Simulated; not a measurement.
## LuSb (NiAs-type structure), explained

Level of theory: DFT, PBE, scalar-relativistic, no spin polarisation; plane waves to 420 eV with PAW datasets, 8×8×6 k-mesh, Gaussian smearing of 0.05 eV. The datasets are the program's generated set soft_2.

This is a trial structure: such lanthanide and actinide compounds mostly take the rock-salt structure.

The relaxed structure (symmetry read at 0.01 Å). It takes space group P6_3/mmc (No. 194, hexagonal). Conventional cell: a = 4.300 Å, b = 4.300 Å, c = 7.245 Å, α = 90.00°, β = 90.00°, γ = 120.00°. Lu (site symmetry -3m) has 6 Sb at 3.07 Å as nearest neighbours. Sb (site symmetry -6m2) has 6 Lu at 3.07 Å as nearest neighbours. (Neighbours are counted to 15 % beyond the shortest distance.)

Results at this level of theory:

| Property | Result |
| --- | --- |
| Volume | 29.00 Å³/atom |
| Band gap | zero (metallic) |
| Density of states at the Fermi level | 0.11 states/(eV·atom) |
| Bader charges | Lu 1.56; Sb -1.56 e |
| f electrons (orthogonalised atomic orbitals) | Lu 13.99 |
| Formation energy from the elements (0 K, uncorrected) | -0.97 eV/atom |
| Bulk modulus (Birch–Murnaghan) | 60 GPa |
| Pressure derivative B0′ | 3.6 |

Task: Should it be a metal or an insulator?

Result: Formal charges Lu³⁺, Sb³⁻ balance and leave closed shells on every ion, yet the run finds no gap: the anions' valence bands overlap the cations' empty bands by 1.1 eV on the mesh. A better functional would shrink the overlap, but with one this large it would likely leave a semimetal or metal.

Task: How ionic is it?

Result: Bader charges against formal ones: Lu +1.56 (+3), Sb −1.56 (−3). The cations give up 52 % of the formal charge; Bader charges stay under formal ones because the anions' density reaches into the cations' basins, the more so the higher the formal charge and the softer the anion.

Task: How stiff is it, in energy terms?

Result: B0·V0 = 59.6 GPa × 29.01 Å³ = 10.79 eV/atom sets the scale: near the minimum ΔE ≈ ½ B0 V0 x², with x = V/V0 − 1, and a pressure of 0.6 GPa squeezes the volume by about 1 %. At the ends of the curve: x = −5.5 % predicts 16.4 meV/atom and the run gives 17.9; x = +10.0 % predicts 53.7 meV/atom and the run gives 46.4. The lopsidedness is anharmonic: atoms resist being pushed together more than being pulled apart.

Scalar-relativistic only: spin–orbit splittings of the heavy atoms' levels are missing.

Wall time of the runs with 4 atoms in the input, where recorded: PBE fixed-volume relaxation (7 runs), 19 to 36 s each; PBE single point, 50 s. They ran on 2 threads of Arm Neoverse V2. Launch command: `dft run input.yaml --threads 2 --pin off --max-ram 2662MiB --backend cpu --events-out ev --progress --plain --runs-dir out`. The times give a sense of scale, and aren't a controlled comparison. The hosts were shared with other jobs. The program was a development build.
